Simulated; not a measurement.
An input:

```yaml
crystal:
  lattice:
    - [3.3286839436, 0.0, 0.0]
    - [-1.6643419718, 2.8827248564, 0.0]
    - [0.0, 0.0, 10.6949801172]
  atoms:
    - { symbol: Lu, position: [0.0, 0.0, 0.0] }
    - { symbol: Lu, position: [1.0, 0.0, 0.5] }
    - { symbol: Lu, position: [0.3333333333, 0.6666666667, 0.25] }
    - { symbol: Lu, position: [0.6666666667, 0.3333333333, 0.75] }
hamiltonian:
  xc: lda
  pseudopotentials:
    kind: paw
    paw:
      Lu: "pseudopotentials/Lu.paw"
basis:
  ecutwfc: 420
  fft_grid_basis: typed
kpoints:
  mp_grid: { grid: [14, 14, 4], shift: [0, 0, 0] }
magnetization:
  spin_polarized: false
scf:
  occupations: { method: fermi_dirac, width: 0.1 }
```

and its output:

```
Warning: the record states the generating functional pbe (its physics header spells it `PBE`), which answers neither for hamiltonian.xc's functional nor for the lda family's — results may be inconsistent (PPs are generated against a specific XC)
Engine: dft, aarch64-unknown-linux-gnu
Pseudopotentials: kind: paw
Pseudopotential: Lu, paw, valence charge 25, recommended cutoff 420 eV (normal) 
Functional definition: SPW92
  exchange = slater_x
  correlation = pw_c
Crystal: 4 atoms, lattice volume = 102.626 Å³
Basis set: ecut = 420 eV, 2003 PW (Γ)
Bands: 60, of which v1, the nominal top of the filled ones, is band 50 counted from 1 (49 counted from 0)
Symmetry: 24 space group operations
Space group: P63/mmc (ITA 194), of the structure as read, at distance tolerance 4.7e-5 Å
k-points: 72 of 784
Non-local potential: Lu, projectors of the file, l = 0: 3, l = 1: 2, l = 2: 2, l = 3: 3
PAW form: soft (Blöchl's): semilocal exchange-correlation on the pseudo side does not see the compensation charge
PAW frozen core: Lu, regenerated for the run's functional, and the local potential with it (the file was generated under x = pbe(κ = 0.804, μ = 0.2195149727645171), c = pbe(β = 0.06672455060314922))
PAW one-centre angular grid: Lu, 590 points (default); XC on 64 Gauss nodes
Initial density: superposition of atomic densities (neutral atoms: chi_scale 0, normalization atom), corrected by the library's trained network
Initial wavefunctions: pseudopotential atomic-orbital guess
Functional: x = slater, c = lda
SCF iter   1: F=—  HF=-57972.048197 eV  |F-HF|=—  |Δ(HF+E_count)|=         —  Δρ=4.16e-3  dr2=8.38e-3  ethr=1.77e-3  ⟨swp⟩=6.8  Hψ=17488  notcnv=0
SCF iter   2: F=—  HF=-57972.039090 eV  |F-HF|=—  |Δ(HF+E_count)|=   9.11e-3  Δρ=2.99e-3  dr2=5.01e-3  ethr=8.38e-6  ⟨swp⟩=3.5  Hψ=12696  notcnv=0
SCF iter   3: F=—  HF=-57972.038054 eV  |F-HF|=—  |Δ(HF+E_count)|=   1.04e-3  Δρ=1.73e-3  dr2=1.60e-3  ethr=5.01e-6  ⟨swp⟩=3.7  Hψ=10878  notcnv=0
SCF iter   4: F=—  HF=-57972.038015 eV  |F-HF|=—  |Δ(HF+E_count)|=   3.88e-5  Δρ=7.74e-4  dr2=3.91e-4  ethr=1.60e-6  ⟨swp⟩=2.0  Hψ=6503  notcnv=0
SCF iter   5: F=—  HF=-57972.038023 eV  |F-HF|=—  |Δ(HF+E_count)|=   7.28e-6  Δρ=1.84e-4  dr2=3.37e-5  ethr=3.91e-7  ⟨swp⟩=2.0  Hψ=7896  notcnv=0
SCF iter   6: F=—  HF=-57972.038017 eV  |F-HF|=—  |Δ(HF+E_count)|=   5.54e-6  Δρ=6.48e-5  dr2=3.58e-6  ethr=3.37e-8  ⟨swp⟩=3.3  Hψ=10527  notcnv=0
SCF iter   7: F=—  HF=-57972.038012 eV  |F-HF|=—  |Δ(HF+E_count)|=   4.89e-6  Δρ=2.37e-5  dr2=3.17e-7  ethr=3.58e-9  ⟨swp⟩=3.0  Hψ=10665  notcnv=0
SCF iter   8: F=—  HF=-57972.038013 eV  |F-HF|=—  |Δ(HF+E_count)|=   3.14e-7  Δρ=7.24e-6  dr2=4.69e-8  ethr=1.00e-10  ⟨swp⟩=5.2  Hψ=18291  notcnv=0
SCF iter   9: F=-57972.038012 eV  HF=-57972.038012 eV  |F-HF|=2.00e-9  |Δ(HF+E_count)|=   1.13e-7  Δρ=1.85e-6  dr2=2.12e-9  ethr=4.69e-11  ⟨swp⟩=5.1  Hψ=17386  notcnv=0
SCF 1 converged in 9 iterations: F = -57972.038012 eV  dr2 = 2.12e-9
SCF converged after 9 iterations
Free energy (F): -57972.038012 eV
Harris-Foulkes:  -57972.038012 eV  (|F-HF|=2.00e-9)
Internal energy: -57971.872316 eV  (E = F + TS)
E sigma→0 (E₀):  -57971.955164 eV
Entropy (-TS):   -0.165696 eV (-41.424 meV/atom)
Fermi energy:    15.504255 eV
--- Per-component energies (eV) ---
  E_band       = 178.242349
  E_kinetic    = 1686.233389
  E_local      = -25759.404816  (includes V_loc(G=0)·N_el)
  E_nonlocal   = 2353.530247
  E_hartree    = 10780.054278
  E_xc         = -867.365027
  E_vxc        = -1033.948912  (∫ρ·V_xc dr)
  E_paw        = -28548.613053  (= ΣΔE_a)
  E_vpaw       = 1371.720962  (= ΣTr[D̂ρ^β])
  E_aug_tail   = 0.000108  (compensation charges beyond the density's cutoff)
  E_ewald      = -17625.581982
  E_core_change = 9.274539  (= ΣΔE_core)
  E_smearing   = -0.165696  (= −TS)
  E_closure    = 0.000000  (closes the sum)
  Σ components = -57972.038012   (vs F -57972.038012, Δ=0.00e0)
```

Cost: the run behind this (4 atoms in its input) took 13 s (wall time) on 2 threads of Arm Neoverse V1. The host was shared with other jobs. The program was a development build.
